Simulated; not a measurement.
Level of theory: DFT PBE, scalar-relativistic, plane waves, PAW. Cutoff 420 eV, Γ-centred 6×6×4 mesh (12-atom cell), Gaussian smearing of 0.02 eV, no spin polarisation.

Formation energies are uncorrected and count from the elements' standard states at the same level.

Q: Propose a candidate for an orthorhombic semiconductor that holds Be and 2 more elements, with a gap near 2.0 eV, a formation energy near −0.73 eV/atom and about 21 Å³ per atom, in a cell of 12 atoms.

A: BeZn2Se3, space group Cmc2_1 (No. 36). Be has 4 Se at 2.24–2.28 Å; Zn has 4 Se at 2.48 Å; Se on a site of symmetry 1 has 1 Be at 2.24 Å and 3 Zn at 2.48 Å; around Se on a site of symmetry m lie 2 Be at 2.25–2.28 Å and 2 Zn at 2.48 Å.

```
Be Zn Se
1.0
     5.86512   -3.38886    0.00000
     5.86512    3.38886    0.00000
     0.00000    0.00000    6.41945
Be Zn Se
2 4 6
Direct
  0.84108 0.15892 0.50027
  0.15892 0.84108 0.00027
  0.49278 0.83259 0.50348
  0.16741 0.50722 0.50348
  0.50722 0.16741 0.00348
  0.83259 0.49278 0.00348
  0.52365 0.16569 0.38878
  0.83431 0.47635 0.38878
  0.14346 0.85654 0.35521
  0.16569 0.52365 0.88878
  0.47635 0.83431 0.88878
  0.85654 0.14346 0.85521
```

The volume per atom is 21.27 Å³ and the density is 4.90 g/cm³. The formation energy is −0.728 eV/atom and the gap on the 6×6×4 mesh of the 12-atom cell is 1.99 eV.

It was reached by relaxing an invented guess, and it needn't be the stable form of this composition. The answer needn't be unique; the calculation gave this one.

Kohn–Sham gaps at this level usually fall short of measured ones. The reference form of Se is held partly by dispersion forces, which this level lacks. A later test with randomly moved atoms came back to the same energy, though modes that don't fit the test's cell weren't probed.

Run times: of two of the runs behind this (PBE cell relaxation; inputs of 12 atoms), the shorter needed 14 s of wall time and the longer 2.7 min, on one thread of AMD EPYC 9R45 (Zen 5). Launch command: `dft run input.yaml --threads 1 --pin off --max-ram 2560MiB --backend cpu --events-out ev --progress --plain --runs-dir out`. The hosts were shared, so the times are rough. The program was a development build.
